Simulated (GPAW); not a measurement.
CuO:

```xyz
4
Lattice="3.4221 0.0000 0.0000 0.0000 3.4221 0.0000 0.0000 0.0000 4.2605" Properties=species:S:1:pos:R:3 pbc="T T T"
Cu    0.0000    1.7110    0.0000
Cu    1.7110    0.0000    2.1302
O     0.0000    0.0000    1.0651
O     0.0000    0.0000    3.1953
```

Measurements of this composition are mostly on another form, of space group No. 15.

Base run:

| Quantity | Value |
| --- | --- |
| Program | GPAW 26.7.0 |
| Functional | PBE |
| Potentials or basis | GPAW PAW data sets (gpaw-data 1.2.1) |
| Cutoff | 800 eV |
| Basis | pw |
| k mesh | 8 × 8 × 6 |
| Occupations | fermi-dirac, width 0.05 eV |
| Spin | no spin polarisation |

Its results: band gap on the k mesh none (metal or under the smearing width); pressure -1.6 GPa.

Task: The run is repeated on the same cell with these changes: potentials or basis from GPAW PAW data sets (gpaw-data 1.2.1) to JTH PAW 2.0, PBE; valence electrons from 34 to 50. What comes out?

Result: Band gap on the k mesh none (metal or under the smearing width); pressure -3.3 GPa.

Caveats: the run has no spin polarisation; semilocal functionals often make such compounds metallic where correlation or magnetic order opens a gap, which also shifts bond lengths; with this Cu data set, volumes or pressures lay over 1.5 % or 2 GPa off other programs in two to four cells of ten (some runs); the program truncates these outside data sets (some runs).

Run times: of two timed runs behind this (PBE single point; inputs of 4 atoms), the shorter took 2.4 min of wall time and the longer 2.9 min, on one thread of Arm Neoverse V2. The hosts were shared with other jobs, which can slow a run.
